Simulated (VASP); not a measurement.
# MgO: relaxation of the atoms

MgO, I4mm (no. 107), 2 atoms in the cell. R2SCAN; PAW potentials Mg, O (PBE set).

The cell is changed on purpose: last atom moved by 0.05 Å along z.

What the run is for: geometry.

## Input

INCAR:
```
METAGGA = R2SCAN
ISMEAR = 0
SIGMA = 0.03
LWAVE = False
LCHARG = False
ISIF = 2
NSW = 120
PREC = Accurate
LASPH = True
LREAL = False
ALGO = Normal
EDIFF = 1E-7
NELM = 120
GGA_COMPAT = False
IBRION = 2
EDIFFG = -0.002
NELMIN = 4
ENCUT = 640
EFERMI = MIDGAP
LMIXTAU = True
KPAR = 8
```

KPOINTS:
```
Automatic mesh
0
Gamma
  9 9 9
  0 0 0
```

POSCAR:
```
MgO
1.0
    0.0000000000      2.0970013927      2.0970013927
    2.0970013927      0.0000000000      2.0970013927
    2.0970013927      2.0970013927      0.0000000000
Mg O
1 1
Direct
    0.0000000000      0.0000000000      0.0000000000
    0.5119217900      0.5119217900      0.4880782100
```

Commands:
```
cat potpaw_PBE.64/Mg/POTCAR potpaw_PBE.64/O/POTCAR > POTCAR
mpirun -np 8 vasp_std > vasp.out
```

## Result

- Ionic steps: 4
- SCF steps in all: 42

Ionic steps:

| Step | Energy (eV) | Largest force (eV/A) | SCF steps |
|---|---|---|---|
| 1 | -16.15966 | 0.2999 | 20 |
| 2 | -16.16578 | 0.1249 | 9 |
| 3 | -16.16708 | 0.0043 | 9 |
| 4 | -16.16708 | 0.0000 | 4 |

VASP 6.6.1 took 66 s on 8 cores (Intel Xeon Platinum 8259CL @ 2.50GHz (Skylake/Cascade Lake)), a shared host.
